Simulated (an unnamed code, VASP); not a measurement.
V in VASP and in the unnamed code

The input INCAR:

```
  PREC = Accurate
  ENCUT = 600
  EDIFF = 1E-6
  ISMEAR = -1
  SIGMA = 0.08
  LREAL = False
  LASPH = True
  NELM = 150
  ALGO = Normal
  ISIF = 3
  LWAVE = False
  LCHARG = False
  ISPIN = 2
  MAGMOM = 1.5 1.5
  LORBIT = 11
  LMAXMIX = 4
  GGA = PE
  IBRION = 2
  NSW = 100
  EDIFFG = -0.005
```

File KPOINTS:

```
Automatic mesh
0
Gamma
  10 10 10
```

The input POSCAR:

```
V
1.0
    0.0000000000      2.9235357149      2.9235357149
    2.9235357149      0.0000000000      2.9235357149
    2.9235357149      2.9235357149      0.0000000000
V
2
Direct
    0.0000000000      0.0000000000      0.0000000000
    0.2500000000      0.2500000000      0.2500000000
```

Input for the unnamed code:

```yaml
crystal:
  lattice:
    - [0.0, 2.9235357149, 2.9235357149]
    - [2.9235357149, 0.0, 2.9235357149]
    - [2.9235357149, 2.9235357149, 0.0]
  atoms:
    - { symbol: V, position: [0.0, 0.0, 0.0], spin: 1.5 }
    - { symbol: V, position: [0.25, 0.25, 0.25], spin: 1.5 }
magnetization:
  spin_polarized: true
kpoints:
  mp_grid: { grid: [10, 10, 10] }
scf:
  occupations: { method: fermi_dirac, width: 0.08 }
hamiltonian:
  xc: pbe
  pseudopotentials: { kind: paw }
output:
  forces: true
  stress: true
relax:
  f_tol: 0.005
  max_steps: 80
  cell: {}
```

Alike in both runs: task relaxation of cell and atoms; functional PBE; k mesh 10 × 10 × 10; occupations fermi-dirac, width 0.08 eV; collinear spin.

```csv
,VASP,unnamed code
version,VASP 6.6.1,unnamed code
potentials or method,"VASP PAW PBE potentials, release 64 (V_sv)","PAW with the unnamed code's default frozen-core files, scalar-relativistic"
plane-wave cutoff (eV),600,420
valence electrons in the cell,26,26
```

The unnamed code gave:

```
net moment per atom (μB)                                      : 1.87
size of the moment on the site where the two differ most (μB) : 1.44
relaxed volume (Å³/atom)                                      : 20.42
relaxed cell length with the largest relative difference (Å)  : 3.866
energy change over the relaxation (meV/atom)                  : -138
```

Problem. Estimate VASP's values.

Solution. net moment per atom (μB): 1.88; size of the moment on the site where the two differ most (μB): 1.70; relaxed volume (Å³/atom): 20.50; relaxed cell length with the largest relative difference (Å): 3.871; energy change over the relaxation (meV/atom): -135.

Site moments also hang on the region over which each program counts them.

Caveats: the volume moved by over 15 % (VASP).
